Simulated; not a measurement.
# Structures of GaGe3: which is lowest?

Plane-wave DFT with scalar-relativistic PAW potentials, cutoff 420 eV, Γ-centred meshes chosen by cell and gap, Gaussian smearing with energies taken to zero width. Every cell was relaxed (cell and atoms) in a run of its own, within the symmetry of its start. Functional: PBE.

Relaxed structures (starts from databases or built by putting these elements on another compound's sites):
A. Fm-3m, 4 atoms in the computed cell, a = 6.772 Å; sites (symmetry × multiplicity) Ga m-3m × 4, Ge -43m × 8 + m-3m × 4; start: built
B. I4/mmm, 4 atoms in the computed cell, a = 4.082 Å, c = 9.313 Å; sites (symmetry × multiplicity) Ga 4/mmm × 2, Ge -4m2 × 4 + 4/mmm × 2; start: built

Rank them by energy. Could pressure change the order?

```csv
structure,group,E − E(lowest) (meV/atom),V (Å³/atom),gap on mesh (eV)
B,I4/mmm,0.0,19.40,0.00
A,Fm-3m,10.6,19.41,0.00
```

B is lowest, 11 meV/atom under A. The two lowest differ in volume by under 3 %, too little for a first-order estimate of what pressure does to that pair (other pairs aren't weighed here); with rigid cells even 3 % in favour of the higher one would need about 3 GPa. Other structures may lie lower than all of these, and vibrations aren't counted.

Cost: of two timed runs behind this (PBE cell relaxation; inputs of 4 atoms), the shorter took 9.7 s of wall time and the longer 4.7 min, on one thread of Arm Neoverse V2 or Intel Xeon 6975P-C (Granite Rapids). The hosts were shared, so the times are rough. The program was a development build.
